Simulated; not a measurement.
Level of theory: DFT PBE, scalar-relativistic, plane waves, PAW, and for the lanthanide a 4f-in-core norm-conserving potential. Settings: cutoff 690 eV, Γ-centred meshes spaced at most about 0.3 Å⁻¹, and about 0.25 Å⁻¹ or finer for metals (2π included), Gaussian smearing. No spin polarisation.

Each guess is relaxed in cell and atoms at zero pressure, on a coarse mesh first where it starts far from rest and then on a converged one. The steps can't lower the symmetry of the start, but it can rise. Energies are static (0 K, no zero-point motion).

Two unrelaxed guesses for LiTbH4:

Guess 1.

```
Li Tb H
1.0
     3.25893    0.00000    0.00000
     0.00000    3.25893    0.00000
     0.00000    0.00000    5.49815
Li Tb H
1 1 4
Cartesian
  1.6295 1.6295 2.7491
  0.0000 0.0000 0.0000
  0.0000 0.0000 3.3062
  1.6295 1.6295 0.5635
  1.6295 1.6295 4.9347
  0.0000 0.0000 2.1919
```

Guess 2.

```
Li Tb H
1.0
     4.71871    0.00000    0.00000
    -2.35935    4.08652    0.00000
     0.00000    0.00000    3.77656
Li Tb H
1 1 4
Direct
  0.33333 0.66667 0.00000
  0.66667 0.33333 0.00000
  0.00000 0.00000 0.00000
  0.16648 0.83352 0.50000
  0.16648 0.33296 0.50000
  0.66704 0.83352 0.50000
```

Task: Which guess leads to the lower structure, and by how much?

Result: Guess 1 ends lower, by 0.31 eV/atom. Guess 1: P4/mmm at 9.7 Å³/atom → P4/mmm at 9.7 Å³/atom; Guess 2: P-6m2 at 12.1 Å³/atom → P-6m2 at 8.4 Å³/atom. Counting H atoms around Li and Tb (those within 1.25 times the shortest such distance or 1.15 times the sum of covalent radii, 1.27 where that leaves under three; a plus sign parts nearer from farther groups), the end of guess 1 has Li 2+8, Tb 2+8 and the end of guess 2 has Li 6, Tb 15. End of guess 1. Conventional cell: a = 3.069 Å, c = 6.200 Å. Li is surrounded by 2 H at 2.11 Å and 8 H at 2.35 Å; Tb has 2 H at 2.19 Å and 8 H at 2.39 Å; H on its first site has 1 H at 1.82 Å, 1 Tb at 2.19 Å, 4 Li at 2.35 Å and 4 H at 2.48 Å; 1 more site not described. End of guess 2. Conventional cell: a = 4.398 Å, c = 3.016 Å. Li is surrounded by 6 H at 1.96 Å, 3 Tb at 2.54 Å and 3 H at 2.54 Å; Tb has 15 H at 2.54–2.67 Å and 3 Li at 2.54 Å; H on a site of symmetry -6m2 has 6 H at 1.98 Å, 3 Tb at 2.54 Å and 3 Li at 2.54 Å; 1 more site not described.

Ends held by symmetry can be saddle points. Neither end is the lowest form computed: that has space group P1 (No. 1) and lies 0.35 eV/atom below the better end. With hydrogen, zero-point motion can shift such differences by 10 meV/atom or more. Some types were kept out of the candidates beforehand, so the set may lack a known form.

The lanthanide is trivalent by construction, without f bands, f moments or other valences.
